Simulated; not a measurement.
Structure: Al4SbP3 as one 8-atom ordering (Amm2) on the zincblende lattice, at its r2SCAN minimum. Space group Amm2 (No. 38), orthorhombic; conventional cell a = 3.994 Å, b = 8.000 Å, c = 11.305 Å, 22.57 Å³ an atom. P is surrounded by 4 Al at 2.40–2.44 Å; P is surrounded by 4 Al at 2.36–2.45 Å; Sb is surrounded by 4 Al at 2.56–2.58 Å; Al is surrounded by 4 P at 2.44–2.45 Å; Al is surrounded by 3 P at 2.40 Å and 1 Sb at 2.58 Å; Al is surrounded by 2 P at 2.36 Å and 2 Sb at 2.56 Å.

```cif
data_structure
_symmetry_space_group_name_H-M 'Amm2'
_symmetry_Int_Tables_number 38
_cell_length_a 3.9936
_cell_length_b 8.0004
_cell_length_c 11.3046
_cell_angle_alpha 90.000
_cell_angle_beta 90.000
_cell_angle_gamma 90.000
_cell_volume 361.19
loop_
_atom_site_label
_atom_site_type_symbol
_atom_site_symmetry_multiplicity
_atom_site_Wyckoff_symbol
_atom_site_fract_x
_atom_site_fract_y
_atom_site_fract_z
_atom_site_occupancy
P1 P 2 a 0.00000 0.50000 0.50040 1
P2 P 4 e 0.50000 0.74848 0.24971 1
Sb1 Sb 2 a 0.00000 0.50000 0.00081 1
Al1 Al 2 b 0.50000 0.50000 0.37670 1
Al2 Al 4 d 0.00000 0.76458 0.13174 1
Al3 Al 2 b 0.50000 0.50000 0.85918 1
```

3 runs of the program on this cell differ in the functional (and in the settings that go with it). Levels are in eV from each run's valence top; v1 is the last filled band, c1 the first empty one.

Run A, mean stress -0.2 GPa (compression positive):

| point | v5 | v3 | v1 | c1 | c2 | c3 |
| --- | --- | --- | --- | --- | --- | --- |
| Γ | -1.88 | -0.58 | 0.00 | 1.85 | 2.51 | 2.77 |
| Y | -2.71 | -2.25 | -0.63 | 3.05 | 3.08 | 3.84 |
| C₀ | -2.62 | -2.14 | -0.50 | 3.20 | 3.40 | 3.61 |
| Z | -3.88 | -3.50 | -1.30 | 3.81 | 4.35 | 4.68 |

Run B, mean stress 0.0 GPa (compression positive):

| point | v5 | v3 | v1 | c1 | c2 | c3 |
| --- | --- | --- | --- | --- | --- | --- |
| Γ | -1.79 | -0.56 | 0.00 | 0.86 | 1.51 | 1.78 |
| Y | -2.56 | -2.14 | -0.60 | 1.98 | 2.03 | 2.75 |
| C₀ | -2.48 | -2.03 | -0.48 | 2.14 | 2.33 | 2.55 |
| Z | -3.64 | -3.31 | -1.24 | 2.71 | 3.25 | 3.58 |

Run C, mean stress -0.1 GPa (compression positive):

| point | v5 | v3 | v1 | c1 | c2 | c3 |
| --- | --- | --- | --- | --- | --- | --- |
| Γ | -1.86 | -0.57 | 0.00 | 1.17 | 1.83 | 2.09 |
| Y | -2.67 | -2.23 | -0.62 | 2.36 | 2.39 | 3.15 |
| C₀ | -2.58 | -2.11 | -0.49 | 2.51 | 2.71 | 2.93 |
| Z | -3.82 | -3.45 | -1.28 | 3.11 | 3.65 | 3.97 |

Question: Match the runs to r2SCAN, HSE06, PBE0.

Answer: A is PBE0, B is r2SCAN, C is HSE06. In order of the gap: r2SCAN 0.71, HSE06 1.03, PBE0 1.70 eV.

These are computed values for a spin-unpolarised cell that may be hypothetical; none is a measurement.

Spin-orbit coupling is left out, which matters wherever the heavy atoms make up the band edges.

The stress of a hybrid is loosely converged in these runs.

The meshes of the hybrids are coarse, so their gaps aren't converged to the digits shown.

Wall times with 8 atoms in the input: r2SCAN single point, 12 s on 2 threads; PBE band structure, 15 s on 2 threads; PBE0 single point, 25 s on one NVIDIA H100 GPU, with 2 threads; HSE06 single point, 26 s on one NVIDIA H100 GPU, with 2 threads; PBE relaxation, 32 s on 2 threads; r2SCAN relaxation, 36 s on 2 threads. They ran on 2 threads of AMD EPYC 7R13 (Zen 3), plus one NVIDIA H100 GPU for 2 of the runs. Launch command of the longest: `dft run input.yaml --threads 2 --pin off --max-ram 20275MiB --backend cpu --events-out ev --progress --plain --runs-dir out`. The times give a sense of scale, and aren't a controlled comparison. The hosts were shared, so the times are rough. The program was a development build.
